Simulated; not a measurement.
An input:

```yaml
crystal:
  lattice:
    - [7.3698092192, 1.0e-10, 0.0]
    - [-3.6849046096, 6.3824420048, 0.0]
    - [0.0, 0.0, 1.28864198]
  atoms:
    - { symbol: C, position: [0.0, 1.0, 0.0] }
    - { symbol: C, position: [0.3333333333, 0.6666666667, 0.5] }
    - { symbol: C, position: [0.6666666667, 0.3333333333, 0.5] }
hamiltonian:
  xc: rpbe
  pseudopotentials:
    kind: paw
    paw:
      C: "pseudopotentials/C.paw"
basis:
  ecutwfc: 420
  fft_grid_basis: typed
kpoints:
  mp_grid: { grid: [7, 7, 32], shift: [0, 0, 0] }
magnetization:
  spin_polarized: false
scf:
  occupations: { method: fermi_dirac, width: 0.1 }
output:
  write_density: true
  write_potential: true
  elf: true
  volumetric_format: npy
```

Terminal output

```
Engine: dft, x86_64-unknown-linux-gnu
Pseudopotentials: kind: paw
Pseudopotential: C, paw, valence charge 4, recommended cutoff 420 eV (normal) 
Functional definition: RPBE
  parameter kappa = 0.804
  parameter beta = 0.06672455060314922
  exchange = rpbe_x(kappa = kappa, mu = beta*pi^2/3)
  correlation = pbe_c(beta = beta)
Crystal: 3 atoms, lattice volume = 60.614 Å³
Basis set: ecut = 420 eV, 1157 PW (Γ)
Bands: 10, of which v1, the nominal top of the filled ones, is band 6 counted from 1 (5 counted from 0)
Symmetry: 24 space group operations
Space group: P6/mmm (ITA 191), of the structure as read, at distance tolerance 3.9e-5 Å
k-points: 136 of 1568
Non-local potential: C, projectors of the file, l = 0: 2, l = 1: 2, l = 2: 1
PAW form: soft (Blöchl's): semilocal exchange-correlation on the pseudo side does not see the compensation charge
PAW frozen core: C, regenerated for the run's functional, and the local potential with it (the file was generated under x = pbe(κ = 0.804, μ = 0.2195149727645171), c = pbe(β = 0.06672455060314922))
PAW one-centre angular grid: C, 110 points (default); XC on 64 Gauss nodes
Initial density: superposition of atomic densities (neutral atoms: chi_scale 0, normalization atom), corrected by the library's trained network
Initial wavefunctions: pseudopotential atomic-orbital guess
Functional: x = rpbe, c = pbe(β = 0.06672455060314922)
SCF iter   1: F=—  HF=-754.072325 eV  |F-HF|=—  |Δ(HF+E_count)|=         —  Δρ=4.55e-3  dr2=4.05e-3  ethr=1.77e-3  ⟨swp⟩=5.1  Hψ=8570  notcnv=0
SCF iter   2: F=—  HF=-754.075469 eV  |F-HF|=—  |Δ(HF+E_count)|=   3.14e-3  Δρ=4.38e-4  dr2=1.48e-4  ethr=3.37e-5  ⟨swp⟩=1.8  Hψ=3196  notcnv=0  defer=20
SCF iter   3: F=—  HF=-754.075536 eV  |F-HF|=—  |Δ(HF+E_count)|=   6.76e-5  Δρ=1.30e-4  dr2=6.03e-6  ethr=1.23e-6  ⟨swp⟩=2.2  Hψ=2093  notcnv=0  defer=20
SCF iter   4: F=—  HF=-754.075542 eV  |F-HF|=—  |Δ(HF+E_count)|=   6.09e-6  Δρ=2.00e-5  dr2=4.45e-7  ethr=5.02e-8  ⟨swp⟩=2.2  Hψ=2072  notcnv=0  defer=20
iter 5 did not close the SCF: its close was put off for the readings that it lacked (scf_convergence_deferred on its scf_iter line)
SCF iter   5: F=-754.075542 eV  HF=-754.075542 eV  |F-HF|=1.49e-9  |Δ(HF+E_count)|=   4.36e-8  Δρ=2.53e-6  dr2=3.66e-9  ethr=3.71e-9  ⟨swp⟩=2.4  Hψ=2224  notcnv=0  defer=20
SCF iter   6: F=-754.075542 eV  HF=-754.075542 eV  |F-HF|=7.41e-11  |Δ(HF+E_count)|=   2.77e-9  Δρ=2.90e-7  dr2=1.98e-11  ethr=3.05e-11  ⟨swp⟩=2.4  Hψ=5127  notcnv=0
SCF 1 converged in 6 iterations: F = -754.075542 eV  dr2 = 1.98e-11
SCF converged after 6 iterations
Free energy (F): -754.075542 eV
Harris-Foulkes:  -754.075542 eV  (|F-HF|=7.41e-11)
Internal energy: -754.037434 eV  (E = F + TS)
E sigma→0 (E₀):  -754.056488 eV
Entropy (-TS):   -0.038108 eV (-12.703 meV/atom)
Fermi energy:    -0.102133 eV
--- Per-component energies (eV) ---
  E_band       = -100.270716
  E_kinetic    = 264.353566
  E_local      = -724.177474  (includes V_loc(G=0)·N_el)
  E_nonlocal   = 81.498575
  E_hartree    = 235.053816
  E_xc         = -140.564443
  E_vxc        = -172.846288  (∫ρ·V_xc dr)
  E_paw        = -301.484764  (= ΣΔE_a)
  E_vpaw       = -19.206689  (= ΣTr[D̂ρ^β])
  E_aug_tail   = 0.000023  (compensation charges beyond the density's cutoff)
  E_ewald      = -168.672291
  E_core_change = -0.044443  (= ΣΔE_core)
  E_smearing   = -0.038108  (= −TS)
  E_closure    = 0.000000  (closes the sum)
  Σ components = -754.075542   (vs F -754.075542, Δ=0.00e0)
--- Band table (eV; the first three rows and the last of 136) ---
  k-point 0: bands = ["-16.4685", "-16.3926", "-16.3926", "-5.4981", "-5.4981", "-5.4977", "-5.4977", "-5.1330", "-5.1330", "4.0374"]
  k-point 1: bands = ["-16.4174", "-16.3421", "-16.3421", "-5.4142", "-5.4142", "-5.4139", "-5.4139", "-5.0496", "-5.0496", "4.1129"]
  k-point 2: bands = ["-16.2650", "-16.1916", "-16.1915", "-5.1629", "-5.1629", "-5.1627", "-5.1627", "-4.7997", "-4.7997", "4.3386"]
  k-point 135: bands = ["-9.1163", "-9.1160", "-9.1158", "8.1661", "8.1742", "8.1817", "10.8904", "10.9260", "10.9326", "10.9327"]
```

Launched by

```sh
dft run input.yaml --threads 2 --pin off --max-ram 5120MiB --backend cpu --events-out ev --progress --plain --runs-dir out
```

On 2 threads of AMD EPYC 9R45 96-Core Processor (Zen 5) (shared host) this took about 1.4 s of wall time and 2.4 s of CPU time.
